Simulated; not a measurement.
# Aluminium, fcc: HSE06 after PBE

How do the levels change when part of the exchange is made exact, and what does it cost? Spin polarisation is left out. The cell comes from an earlier PBE relaxation. Exact exchange is dear, so the k-mesh is coarse, and PBE is run on the same mesh for comparison.

Method: DFT, plane waves (420 eV) with PBE-made PAW files, scalar-relativistic; functionals as named at each step.

## 1. The system as given

Symmetry: Fm-3m, No. 225, cubic system. The conventional cell has a = 4.040 Å, b = 4.040 Å, c = 4.040 Å, α = 90.00°, β = 90.00°, γ = 90.00°. Al (site symmetry m-3m) has 12 Al at 2.86 Å as nearest neighbours.

As a file:

```
Al
1.0
     0.00000    2.01996    2.01996
     2.01996    0.00000    2.01996
     2.01996    2.01996    0.00000
Al
1
Direct
  0.00000 0.00000 0.00000
```

## 2. PBE on the coarse mesh

The run with PBE.

Input file input.yaml:

```yaml
crystal:
  lattice:
    - [0.0, 2.0199631025, 2.0199631025]
    - [2.0199631025, 0.0, 2.0199631025]
    - [2.0199631025, 2.0199631025, 0.0]
  atoms:
    - { symbol: Al, position: [0.0, 0.0, 0.0] }
hamiltonian:
  xc: pbe
  pseudopotentials:
    kind: paw
    paw:
      Al: "pseudopotentials/Al.paw"
basis:
  ecutwfc: 420
  fft_grid_basis: typed
kpoints:
  mp_grid: { grid: [7, 7, 7], shift: [0, 0, 0] }
magnetization:
  spin_polarized: false
scf:
  occupations: { method: fermi_dirac, width: 0.1 }
```

## 3. HSE06 on the coarse mesh

The run with HSE06.

input.yaml, as its differences from that of step 2:

```diff
@@ -8,3 +8,3 @@
 hamiltonian:
-  xc: pbe
+  xc: hse06
   pseudopotentials:
```

(Steps that only read results are left out.)

Before running it: what results should come out? Wanted: PBE: gap; HSE06: gap.

**Answer**, as computed:

| quantity | value |
| --- | --- |
| PBE: gap | none (levels filled in part) |
| HSE06: gap | none (levels filled in part) |
| HSE06: SCF cycles, exchange loops | 13, 2 |
| HSE06: CPU time over that of PBE | 16 |

In words: Neither PBE nor HSE06 shows a clean gap on this mesh. The hybrid took 16 times as much CPU time as PBE on the same settings. The exchange operator of HSE06 was renewed in 2 outer loops. Absolute energies differ from functional to functional, by eV per atom at times, and say nothing by themselves.

Cost: of two timed runs behind this, the shorter needed 0.26 s of wall time and the longer 1.8 s, on 4 threads (processor not recorded). The program was a development build.
